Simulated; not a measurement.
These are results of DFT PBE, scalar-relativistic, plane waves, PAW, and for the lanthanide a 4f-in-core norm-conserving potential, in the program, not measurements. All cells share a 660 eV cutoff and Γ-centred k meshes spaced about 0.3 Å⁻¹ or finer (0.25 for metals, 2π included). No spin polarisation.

Relaxed structures of Nd₂CdC₂, with energies over the first row. Coordination counts C atoms around Cd and Nd (those within 1.25 times the shortest such distance or 1.15 times the sum of covalent radii, 1.27 where that leaves under three; a plus sign parts nearer from farther groups; the shortest distance is added where it exceeds 1.18 times the sum of covalent radii; a slash parts the counts of unlike sites).

```csv
#,form,sites,V (Å³/atom),coordination,ΔE (meV/atom)
1,P4/mbm,Nd 4h; Cd 2a; C 4g,18.6,"Nd 4+2, Cd 4 from 3.2 Å",0
2,I4/mmm,Nd 4e; Cd 2b; C 4e,19.8,"Nd 1+4, Cd 2",122
```

A further structure, relaxed alike:

```cif
data_structure
_symmetry_space_group_name_H-M 'P 1'
_symmetry_Int_Tables_number 1
_cell_length_a 4.1632
_cell_length_b 4.1632
_cell_length_c 6.4248
_cell_angle_alpha 90.000
_cell_angle_beta 90.000
_cell_angle_gamma 90.000
_cell_volume 111.36
loop_
_atom_site_label
_atom_site_type_symbol
_atom_site_fract_x
_atom_site_fract_y
_atom_site_fract_z
_atom_site_occupancy
Nd1 Nd 0.50000 0.50000 0.00000 1
Nd2 Nd 0.00000 0.00000 0.50000 1
Cd1 Cd 0.00000 0.00000 0.00000 1
C1 C 0.50000 0.50000 0.39897 1
C2 C 0.50000 0.50000 0.60103 1
```

Question: Place it among the others.

Answer: It falls between rows 1 and 2, 74 meV/atom above row 1, with space group P4/mmm (No. 123) and 22.3 Å³/atom. Counting C atoms around Cd and Nd, this cell has Nd 2/8, Cd 8+8 from 3.9 Å and row 1 has Nd 4+2, Cd 4 from 3.2 Å. This cell and row 1 both hold C–C pairs. Nd on its first site is surrounded by 2 C at 2.56 Å and 4 Cd at 2.94 Å; Nd on its second site has 8 C at 3.01 Å and 2 Cd at 3.21 Å; Cd has 4 Nd at 2.94 Å and 2 Nd at 3.21 Å; around C lie 1 C at 1.30 Å, 1 Nd at 2.56 Å and 4 Nd at 3.01 Å.

With atoms moved at random, row 1 (by 62 meV/atom) fell into a lower structure. Row 2 and the further cell had no clear such test and can be saddle points.

The lanthanide is trivalent by construction, without f bands, f moments or other valences.

Wall time of the runs, where recorded: PBE cell relaxation (3 runs, 5 to 10 atoms), 4.5 to 11 min each on one thread; PBE phonon run, 13 min on 3 threads. They ran on Arm Neoverse V2. Launch command of the longest: `dft run input.yaml --threads 3 --pin off --max-ram 8448MiB --backend cpu --events-out ev --progress --plain --runs-dir out`. This isn't a like-for-like benchmark. The hosts were shared, and the program was a development build.
